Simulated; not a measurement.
Input

```yaml
crystal:
  lattice:
    - [0.0, 2.5350693197, 2.5350693197]
    - [2.5350693197, 0.0, 2.5350693197]
    - [2.5350693197, 2.5350693197, 0.0]
  atoms:
    - { symbol: "Y", position: [0.0, 0.0, 0.0] }
hamiltonian:
  xc: pbe
  pseudopotentials:
    kind: paw_fr
    paw:
      "Y": "pseudopotentials/Y.paw"
basis:
  ecutwfc: 420
  fft_grid_basis: typed
kpoints:
  mp_grid: { grid: [11, 11, 11], shift: [0, 0, 0] }
magnetization:
  noncollinear: true
  spin_orbit: true
scf:
  occupations: { method: fermi_dirac, width: 0.1 }
```

Terminal output

```
Engine: dft, x86_64-unknown-linux-gnu
Pseudopotentials: kind: paw_fr
Pseudopotential: Y, paw_fr, valence charge 11, recommended cutoff 420 eV (normal) 
Functional definition: PBE
  parameter kappa = 0.804
  parameter beta = 0.06672455060314922
  exchange = pbe_x(kappa = kappa, mu = beta*pi^2/3)
  correlation = pbe_c(beta = beta)
non-collinear run that drives no moment, with spin-orbit: no starting moment large enough to seed its density (crystal.atoms[].spin), no starting occupations that ask for one, no magnetisation constraint and no magnetic field, so the semilocal B_xc is pinned to zero
Crystal: 1 atoms, lattice volume = 32.584 Å³
Basis set: ecut = 420 eV, 609 PW (Γ)
Bands: 20, of which v1, the nominal top of the filled ones, is band 11 counted from 1 (10 counted from 0)
Symmetry: 48 space group operations + 48 with time reversal
Magnetic group: BNS 225.117 (UNI 1619), of the structure as read, at distance tolerance 3.2e-5 Å
k-points: 56 of 1331
Projection manifold: j_resolved (fully-relativistic pseudo-atomic orbitals)
Non-local potential: Y, projectors of the file, l = 0: 3, l = 1: 4, l = 2: 4, l = 3: 2
PAW form: soft (Blöchl's): semilocal exchange-correlation on the pseudo side does not see the compensation charge
PAW one-centre angular grid: Y, 590 points (default); XC on 64 Gauss nodes
Initial density: superposition of atomic densities (chi_scale 0.1, normalization cell)
Initial wavefunctions: pseudopotential atomic-orbital guess
Functional: x = pbe(κ = 0.804, μ = 0.2195149727645171), c = pbe(β = 0.06672455060314922)
SCF iter   1: F=—  HF=-3849.413298 eV  |F-HF|=—  |Δ(HF+E_count)|=         —  Δρ=1.17e-2  dr2=6.92e-2  dr2_m=0.00e0 (ungated)  ethr=3.10e-3  |M|=0.00e0 ∫|m|=0.00e0 μB  |m|>n=0.0e0 m-floor=0.0e0 τ_xc=0.0e0  β_m=0.30  ⟨swp⟩=7.9  Hψ=3282  notcnv=0  defer=2
SCF iter   2: F=—  HF=-3849.405198 eV  |F-HF|=—  |Δ(HF+E_count)|=   8.10e-3  Δρ=9.38e-3  dr2=4.63e-2  dr2_m=0.00e0 (ungated)  ethr=6.29e-4  |M|=0.00e0 ∫|m|=0.00e0 μB  |m|>n=0.0e0 m-floor=0.0e0 τ_xc=0.0e0  β_m=0.51  ⟨swp⟩=1.0  Hψ=784  notcnv=0  defer=2
SCF iter   3: F=—  HF=-3849.392701 eV  |F-HF|=—  |Δ(HF+E_count)|=   1.25e-2  Δρ=1.48e-3  dr2=6.59e-4  dr2_m=0.00e0 (ungated)  ethr=4.21e-4  |M|=0.00e0 ∫|m|=0.00e0 μB  |m|>n=0.0e0 m-floor=0.0e0 τ_xc=0.0e0  β_m=0.69  ⟨swp⟩=3.0  Hψ=1067  notcnv=0  defer=2
SCF iter   4: F=—  HF=-3849.392902 eV  |F-HF|=—  |Δ(HF+E_count)|=   2.02e-4  Δρ=6.00e-4  dr2=1.84e-4  dr2_m=0.00e0 (ungated)  ethr=5.99e-6  |M|=0.00e0 ∫|m|=0.00e0 μB  |m|>n=0.0e0 m-floor=0.0e0 τ_xc=0.0e0  β_m=0.68  ⟨swp⟩=1.0  Hψ=536  notcnv=0  defer=2
SCF iter   5: F=—  HF=-3849.392856 eV  |F-HF|=—  |Δ(HF+E_count)|=   4.67e-5  Δρ=2.54e-5  dr2=1.52e-7  dr2_m=0.00e0 (ungated)  ethr=1.67e-6  |M|=0.00e0 ∫|m|=0.00e0 μB  |m|>n=0.0e0 m-floor=0.0e0 τ_xc=0.0e0  β_m=0.83  ⟨swp⟩=2.2  Hψ=813  notcnv=0  defer=2
SCF iter   6: F=—  HF=-3849.392856 eV  |F-HF|=—  |Δ(HF+E_count)|=   6.62e-7  Δρ=8.64e-6  dr2=4.30e-8  dr2_m=0.00e0 (ungated)  ethr=9.09e-10  |M|=0.00e0 ∫|m|=0.00e0 μB  |m|>n=0.0e0 m-floor=0.0e0 τ_xc=0.0e0  β_m=0.76  ⟨swp⟩=2.2  Hψ=1107  notcnv=0
SCF iter   7: F=-3849.392856 eV  HF=-3849.392856 eV  |F-HF|=5.94e-10  |Δ(HF+E_count)|=   1.54e-8  Δρ=1.19e-6  dr2=8.26e-10  dr2_m=0.00e0 (ungated)  ethr=3.91e-10  |M|=0.00e0 ∫|m|=0.00e0 μB  |m|>n=0.0e0 m-floor=0.0e0 τ_xc=0.0e0  ⟨swp⟩=1.0  Hψ=1713  notcnv=0
SCF 1 converged in 7 iterations: F = -3849.392856 eV  dr2 = 8.26e-10
SCF converged after 7 iterations
Magnetization: |M| = 0.0000 μB,  M = (+0.0000, +0.0000, +0.0000) μB
Absolute magnetization: 0.0000 μB (∫|m|)
  site 0: m = (+0.0000, +0.0000, +0.0000) μB, |m| = 0.0000 μB  (R = 1.48 Å)
Free energy (F): -3849.392856 eV
Harris-Foulkes:  -3849.392856 eV  (|F-HF|=5.94e-10)
Internal energy: -3849.338978 eV  (E = F + TS)
E sigma→0 (E₀):  -3849.365917 eV
Entropy (-TS):   -0.053878 eV (-53.878 meV/atom)
Fermi energy:    9.478935 eV
--- Per-component energies (eV) ---
  E_band       = -120.453879
  E_kinetic    = 304.712960
  E_local      = -611.325184  (includes V_loc(G=0)·N_el)
  E_nonlocal   = 50.041112
  E_hartree    = 193.951403
  E_xc         = -172.928128
  E_vxc        = -198.532349  (∫ρ·V_xc dr)
  E_paw        = -2825.995429  (= ΣΔE_a)
  E_vpaw       = -53.253963  (= ΣTr[D̂ρ^β])
  E_aug_tail   = 0.000004  (compensation charges beyond the density's cutoff)
  E_ewald      = -787.795716
  E_smearing   = -0.053878  (= −TS)
  E_closure    = 0.000000  (closes the sum)
  Σ components = -3849.392856   (vs F -3849.392856, Δ=0.00e0)
```

Run time: the run behind this took 6.5 s of wall time on one thread (processor not recorded). The program was a development build.
